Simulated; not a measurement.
Theory: DFT PBE, scalar-relativistic, plane waves, PAW. All cells share a 420 eV cutoff and Γ-centred k meshes spaced at most about 0.3 Å⁻¹ (about 0.25 or finer for metals, 2π included). No spin polarisation.

Each guess is relaxed in cell and atoms at zero pressure, on a coarse mesh first where it starts far from rest and then on a converged one. The steps can't lower the symmetry of the start, but it can rise. Energies are static (0 K, no zero-point motion).

Two unrelaxed guesses for In3GeO2:

A.

```
CELL_PARAMETERS angstrom
4.19696 0.00000 0.00000
0.00000 4.19696 0.00000
0.00000 0.00000 7.57475
ATOMIC_POSITIONS crystal
In 0.00000 0.00000 0.00000
In 0.00000 0.00000 0.34615
In 0.00000 0.00000 0.65385
Ge 0.50000 0.50000 0.00000
O 0.00000 0.50000 0.00000
O 0.50000 0.00000 0.00000
```

B.

```
CELL_PARAMETERS angstrom
2.79733 -4.69786 0.00000
2.79733 4.69786 0.00000
0.00000 0.00000 4.34053
ATOMIC_POSITIONS crystal
In 0.66109 0.33891 0.00000
In 0.33891 0.66109 0.00000
In 0.50000 0.50000 0.50000
Ge 0.00000 0.00000 0.00000
O 0.50000 0.00000 0.50000
O 0.00000 0.50000 0.50000
```

Question: Where do they end, and which end is lower?

Answer: B ends lower, by 0.41 eV/atom. A: P4/mmm at 22.2 Å³/atom → P4/mmm at 29.7 Å³/atom; B: Cmmm at 19.0 Å³/atom → Cmmm at 20.8 Å³/atom. The shortest distance is 2.23 Å (Ge–O and In–O) in the end of A and 2.25 Å (In–O) in the end of B. End of A. Conventional cell: a = 4.459 Å, c = 8.969 Å. In on a site of symmetry 4/mmm has 4 O at 2.23 Å and 2 In at 3.02 Å; around Ge lie 4 O at 2.23 Å; around O lie 2 Ge at 2.23 Å and 2 In at 2.23 Å; 1 more site not described. End of B. Conventional cell: a = 5.693 Å, b = 14.132 Å, c = 3.097 Å. Around In on a site of symmetry m2m lie 4 O at 2.25 Å and 1 Ge at 2.73 Å; Ge has 2 In at 2.73 Å, 2 Ge at 3.10 Å and 4 In at 3.24 Å; around O lie 4 In at 2.25 Å; 1 more site not described.

Ends held by symmetry can be saddle points. In Cmmm, P4/mmm an odd number of electrons in the primitive cell allows no gap without spin; a larger cell or a magnetic state could open one.
